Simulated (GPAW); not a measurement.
AlCl:

```xyz
2
Lattice="0.0000 2.8486 2.8486 2.8486 0.0000 2.8486 2.8486 2.8486 0.0000" Properties=species:S:1:pos:R:3 pbc="T T T"
Al    2.8486    2.8486    2.8486
Cl    0.0000    0.0000    0.0000
```

The cell was built by a generator and needn't be a form met in nature.

```yaml
Program: GPAW 26.7.0
Task: relaxation of cell and atoms
Functional: PBE
Dispersion: D3(BJ)
Potentials_or_basis: GPAW PAW data sets (gpaw-data 1.2.1)
Cutoff: 600 eV
Basis: pw
k_mesh: 8 × 8 × 8
Occupations: fermi-dirac, width 0.05 eV
Spin: no spin polarisation
```

At the start: pressure 4.3 GPa; volume 23.12 Å³/atom.

Problem. How do energy, volume and symmetry change on relaxing?

Solution. Over 8 steps the energy falls by 140.8 meV/atom and the volume is 29.87 Å³/atom (+29.2 %); space group Fm-3m (No. 225, to 0.05 Å).

The path:
```
step  energy change (eV)  largest force (eV/Å)  pressure (GPa)  volume (Å³)
   1              0.0000                0.0000            4.29        46.23
   2             -0.0164                0.0000            4.10        46.85
   3             -0.2437                0.0000           -2.88        63.24
   4             -0.2124                0.0000            1.10        54.64
   5             -0.2396                0.0000            3.06        56.66
   6             -0.2816                0.0000           -0.21        59.89
   7             -0.2815                0.0000            0.13        59.66
   8             -0.2816                0.0000            0.00        59.74
```

Final structure:
```
Al Cl
1.0
     0.00000    3.10280    3.10280
     3.10280    0.00000    3.10280
     3.10280    3.10280    0.00000
Al Cl
1 1
Direct
  0.50000 0.50000 0.50000
  0.00000 0.00000 0.00000
```

Caveat: the real-space grid changes only in steps as the cell moves; the volume moved by over 15 % at a fixed basis, so the end points are rough.

Run time: the PBE+D3(BJ) cell relaxation behind this (2 atoms in its input) took 1.8 min on one thread of Arm Neoverse V1. The host was shared, so the time is rough.
